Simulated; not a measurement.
**All-electron card of LaBi**

```
La Bi
1.0
     0.00000    3.70368    3.70368
     3.70368    0.00000    3.70368
     3.70368    3.70368    0.00000
La Bi
1 1
Direct
  0.00000 0.00000 0.00000
  0.25000 0.25000 0.25000
```

Atoms are numbered in the order listed.

The structure comes from a relaxation in the same program, started in the zincblende type, and has space group F-43m. Whether it is a known phase or the ground state wasn't checked.

No spin–orbit coupling, which matters for the heavy atoms here.

Methods: DFT, PBE, all-electron LAPW, scalar-relativistic; DFT, PBE, PAW with the program's default frozen-core files, scalar-relativistic.

For LAPW: a Γ-centred 10×10×10 k mesh, Fermi–Dirac smearing of 0.05 eV, basis error target 1 meV/atom, no spin polarisation. PAW takes a cutoff of 420 eV at this cell. The runs share mesh, smearing and spin set-up. Values come from LAPW unless marked.

| Item | Value |
| --- | --- |
| Löwdin charges (with 0.02 e of the cell spilling out of the atomic basis, so their sizes and signs hang on that basis) | La1 0.59, Bi2 -0.57 e |
| Volume per atom | 50.80 Å³ |
| Pressure at this cell | 0.1 kbar |

Give the computed value. Bader charges (from the PAW run).

La1 +1.46, Bi2 -1.46 e.

Band gap: what does the calculation give?

1.24 eV, direct at W (-0.5, -0.25, 0.25).

Of two timed runs behind this (inputs of 2 atoms), the shorter took 19 s of wall time and the longer 30 s, on one thread (processor not recorded). The program was a development build.
